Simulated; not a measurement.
## Pb, A15: geometry optimisation

Level of theory: DFT, r2SCAN, plane waves (500 eV) with PAW, scalar-relativistic. The PAW files were generated under PBE, with cores re-solved for the functional.

k-point mesh 4×4×4, Fermi-Dirac smearing 0.1 eV, no spin polarisation. Cell and atoms relax.

Starting structure:

```yaml
crystal:
  lattice:
    - [6.2372391575, 0.0, 0.0]
    - [0.0, 6.2372391575, 0.0]
    - [0.0, 0.0, 6.2372391575]
  atoms:
    - { symbol: Pb, position: [0.0, 0.0, 0.0] }
    - { symbol: Pb, position: [0.5, 0.5, 0.5] }
    - { symbol: Pb, position: [0.25, 0.0, 0.5] }
    - { symbol: Pb, position: [0.75, 0.0, 0.5] }
    - { symbol: Pb, position: [0.5, 0.25, 0.0] }
    - { symbol: Pb, position: [0.5, 0.75, 0.0] }
    - { symbol: Pb, position: [0.0, 0.5, 0.25] }
    - { symbol: Pb, position: [0.0, 0.5, 0.75] }
hamiltonian:
  xc: r2scan
  pseudopotentials:
    kind: paw
    paw:
      Pb: "pseudopotentials/Pb.paw"
basis:
  ecutwfc: 500
  fft_grid_basis: typed
kpoints:
  mp_grid: { grid: [4, 4, 4], shift: [0, 0, 0] }
magnetization:
  spin_polarized: false
scf:
  occupations: { method: fermi_dirac, width: 0.1 }
relax:
  max_steps: 60
  f_tol: 0.01
  cell: {}
```

Q: The pressure at the start is 2.7 GPa. By how much does the volume change?

A: From 30.33 to 32.07 Å³ per atom, 5.7 %. The final cell has a = 6.354 Å.

Q: How much energy does the relaxation gain?

A: 13.7 meV per atom.

Path of the relaxation (the plane waves are chosen anew near the end, which can shift the energy a little):

```csv
step,E − E(final) (meV/atom),V (Å³/atom),P (GPa),max force (eV/Å)
0,13.69,30.331,2.65,0.000
1,1.45,32.660,-0.73,0.000
2,0.08,32.127,-0.07,0.000
3,0.07,32.069,0.00,0.000
4,0.00,32.069,0.01,0.000
```

Time and hardware: the r2SCAN relaxation behind this (8 atoms in its input) took 80 s of wall time on 2 threads (processor not recorded). The program was a development build.
